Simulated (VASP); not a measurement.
# La₂O₃, response to an epitaxial strain: which settings are enough?

La₂O₃, P-3m1 (no. 164), 5 atoms in the cell. PBE with D3(BJ), relaxations at fixed in-plane lattice; PAW potentials La, O (PBE set). VASP 6.6.1.

Wanted: D ln c / d ln a, c relaxed at each in-plane lattice within 0.03 d ln c / d ln a; biaxial modulus within 3 %.

The series start from Cutoff ENCUT (eV): 550; k mesh: 5 × 5 × 3; EDIFFG: -0.002; Largest in-plane strain: 0.02. Each series keeps the choices made before it, and each single choice may use up half of a tolerance. Times cover all steps of a run.

## Cutoff ENCUT (eV)

| Cutoff ENCUT (eV) | D ln c / d ln a, c relaxed at each in-plane lattice (d ln c / d ln a) | Biaxial modulus (GPa) |
|---|---|---|
| 350 | -1.271 | 265 |
| 400 | -1.289 | 239.2 |
| 450 | -1.277 | 230.2 |
| 500 | -1.263 | 228.1 |
| 550 | -1.266 | 227.7 |
| 600 | -1.273 | 227.6 |
| 700 (reference) | -1.268 | 229.3 |

Chosen: 450, the loosest value from which every tighter one stays within half of the tolerance.

## k mesh

| k mesh | D ln c / d ln a, c relaxed at each in-plane lattice (d ln c / d ln a) | Biaxial modulus (GPa) |
|---|---|---|
| 3 × 3 × 2 | -1.204 | 239.8 |
| 4 × 4 × 2 | -1.214 | 236.9 |
| 5 × 5 × 3 | -1.277 | 230.2 |
| 7 × 7 × 4 | -1.278 | 230 |
| 9 × 9 × 5 (reference) | -1.277 | 230.1 |

Chosen: 5 × 5 × 3.

## All choices together

| Input | D ln c / d ln a, c relaxed at each in-plane lattice (d ln c / d ln a) | Biaxial modulus (GPa) |
|---|---|---|
| only the atoms relax, so c stays (naive) | 0.000 | 333.2 |
| chosen settings | -1.277 | 230.2 |
| reference settings throughout | -1.268 | 227.3 |

The chosen settings stay within the tolerance of the reference run, but the reference itself isn't shown to be converged in: EDIFFG.

## The input

INCAR.step1:
```
PREC = Accurate
ENCUT = 450
EDIFF = 1E-8
ISMEAR = 0
SIGMA = 0.05
LREAL = F
LASPH = T
NELM = 100
ALGO = Normal
LWAVE = F
LCHARG = F
GGA = PE
IVDW = 12
IBRION = 2
NSW = 60
ISIF = 3
EDIFFG = -0.002
POTIM = 0.5
KPAR = 4
```

INCAR.step2, as INCAR.step1 but for:
```
+ LATTICE_CONSTRAINTS = .FALSE. .FALSE. .TRUE.
```

KPOINTS:
```
Automatic mesh
0
Gamma
  5 5 3
  0 0 0
```

POSCAR.step1:
```
La2O3
1.0
    3.9307778800      0.0000000000      0.0000000000
   -1.9653889400      3.4041535000      0.0000000000
    0.0000000000      0.0000000000      6.1119535200
La O
2 3
Direct
    0.3333333300      0.6666666700      0.2462356800
    0.6666666700      0.3333333300      0.7537643200
    0.0000000000      0.0000000000      0.0000000000
    0.3333333300      0.6666666700      0.6458906500
    0.6666666700      0.3333333300      0.3541093500
```

POSCAR.step2:
```
La2O3
1.0
    3.9148204393      0.0000000000      0.0000000000
   -1.9574102197      3.3903339510      0.0000000000
    0.0000000000      0.0000000000      6.0725351059
La O
2 3
Direct
    0.3333333300      0.6666666700      0.2452519435
    0.6666666700      0.3333333300      0.7547480565
    0.0000000000      0.0000000000      0.0000000000
    0.3333333300      0.6666666700      0.6464239323
    0.6666666700      0.3333333300      0.3535760677
```

POSCAR.step4:
```
La2O3
1.0
    3.8365240305      0.0000000000      0.0000000000
   -1.9182620153      3.3225272720      0.0000000000
    0.0000000000      0.0000000000      6.0725351059
La O
2 3
Direct
    0.3333333300      0.6666666700      0.2452519435
    0.6666666700      0.3333333300      0.7547480565
    0.0000000000      0.0000000000      0.0000000000
    0.3333333300      0.6666666700      0.6464239323
    0.6666666700      0.3333333300      0.3535760677
```

POSCAR.step6:
```
La2O3
1.0
    3.8756722349      0.0000000000      0.0000000000
   -1.9378361175      3.3564306115      0.0000000000
    0.0000000000      0.0000000000      6.0725351059
La O
2 3
Direct
    0.3333333300      0.6666666700      0.2452519435
    0.6666666700      0.3333333300      0.7547480565
    0.0000000000      0.0000000000      0.0000000000
    0.3333333300      0.6666666700      0.6464239323
    0.6666666700      0.3333333300      0.3535760677
```

POSCAR.step8:
```
La2O3
1.0
    3.9539686437      0.0000000000      0.0000000000
   -1.9769843219      3.4242372905      0.0000000000
    0.0000000000      0.0000000000      6.0725351059
La O
2 3
Direct
    0.3333333300      0.6666666700      0.2452519435
    0.6666666700      0.3333333300      0.7547480565
    0.0000000000      0.0000000000      0.0000000000
    0.3333333300      0.6666666700      0.6464239323
    0.6666666700      0.3333333300      0.3535760677
```

POSCAR.step10:
```
La2O3
1.0
    3.9931168481      0.0000000000      0.0000000000
   -1.9965584241      3.4581406300      0.0000000000
    0.0000000000      0.0000000000      6.0725351059
La O
2 3
Direct
    0.3333333300      0.6666666700      0.2452519435
    0.6666666700      0.3333333300      0.7547480565
    0.0000000000      0.0000000000      0.0000000000
    0.3333333300      0.6666666700      0.6464239323
    0.6666666700      0.3333333300      0.3535760677
```

Commands (each step's output is kept before the next begins):
```
cat potpaw_PBE.64/La/POTCAR potpaw_PBE.64/O/POTCAR > POTCAR
cp INCAR.step1 INCAR
cp POSCAR.step1 POSCAR
mpirun -np 4 vasp_std > vasp.out
# POSCAR: the relaxed cell with a and b scaled by 1
cp INCAR.step2 INCAR
cp POSCAR.step2 POSCAR
mpirun -np 4 vasp_std > vasp.out
cp CONTCAR POSCAR
mpirun -np 4 vasp_std > vasp.out
# POSCAR: the relaxed cell with a and b scaled by 0.98
cp POSCAR.step4 POSCAR
mpirun -np 4 vasp_std > vasp.out
cp CONTCAR POSCAR
mpirun -np 4 vasp_std > vasp.out
# POSCAR: the relaxed cell with a and b scaled by 0.99
cp POSCAR.step6 POSCAR
mpirun -np 4 vasp_std > vasp.out
cp CONTCAR POSCAR
mpirun -np 4 vasp_std > vasp.out
# POSCAR: the relaxed cell with a and b scaled by 1.01
cp POSCAR.step8 POSCAR
mpirun -np 4 vasp_std > vasp.out
cp CONTCAR POSCAR
mpirun -np 4 vasp_std > vasp.out
# POSCAR: the relaxed cell with a and b scaled by 1.02
cp POSCAR.step10 POSCAR
mpirun -np 4 vasp_std > vasp.out
cp CONTCAR POSCAR
mpirun -np 4 vasp_std > vasp.out
```

The chosen input took VASP 6.6.1 589 s on 4 cores (Intel Xeon Platinum 8488C (Sapphire Rapids)), a shared host.

## An input that fails: the whole cell relaxes, so the strain is gone

It runs to its end, but against the unchanged starting input it is off by 1.264 d ln c / d ln a in the D ln c / d ln a, c relaxed at each in-plane lattice, 100 % in the biaxial modulus.

Changes against the starting input:
```
(steps 2 and 3 and 4 and 5 and 6 and 7 and 8 and 9 and 10 and 11)
- LATTICE_CONSTRAINTS = .FALSE. .FALSE. .TRUE.
```
